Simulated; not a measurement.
Method: DFT PBE, scalar-relativistic, plane waves, PAW. All cells share a 420 eV cutoff and Γ-centred k meshes spaced at most about 0.3 Å⁻¹ (about 0.25 or finer for metals, 2π included). No spin polarisation.

The zero of energy is the elements' standard structures at the same level (O₂ as a molecule); no fitted shifts are applied.

All energies are static (0 K, no zero-point motion). Only the structures computed here compete, so a lower one can exist. These runs have no spin–orbit coupling, which can matter for Hf. The cell is a metal run without spin; a magnetic state may lie lower.

A search for La₃HfO gave 4 distinct relaxed structures. Coordination counts Hf or La atoms around O (for each partner element, those within 1.25 times its shortest distance or 1.15 times the sum of covalent radii, where it is the nearest in units of that sum or under 1.3; the shortest distance is added where it exceeds 1.18 times the sum of covalent radii). Cells relaxed within their symmetry can be saddle points.

Problem. What is the best candidate for La₃HfO?

Solution. The one with the antiperovskite type, space group Pm-3m (No. 221), reached from: Nd3InN type (Pm-3m). It has a = 5.079 Å, 26.2 Å³/atom, no gap on the mesh. La has 2 O at 2.54 Å, 4 Hf at 3.59 Å and 8 La at 3.59 Å; around Hf lie 12 La at 3.59 Å; around O lie 6 La at 2.54 Å. Its energy over the elements is −1.01 eV/atom. A negative formation energy is needed for stability but isn't enough: competing phases decide. An observed structure of this formula, if there is one, may be missing.

Space group Pm-3m (No. 221). a = 5.079 Å, b = 5.079 Å, c = 5.079 Å, α = 90.00°, β = 90.00°, γ = 90.00°
```
atom  site  symmetry       x       y       z
  La    3c    4/mm.m  0.5000  0.5000  0.0000
  Hf    1a      m-3m  0.0000  0.0000  0.0000
   O    1b      m-3m  0.5000  0.5000  0.5000
```

Problem. How much higher is the Amm2 structure with 29.1 Å³/atom and coordination O 5 (reached from: ZrPbO3 type (Amm2))?

Solution. 0.34 eV/atom. It has no gap on its mesh.

Problem. How much higher is the Pm-3m structure with 36.2 Å³/atom and coordination O 12 from 4.0 Å (reached from: CsGeBr3 type (Pm-3m))?

Solution. 1.74 eV/atom. It has the antiperovskite type. It has no gap on its mesh.
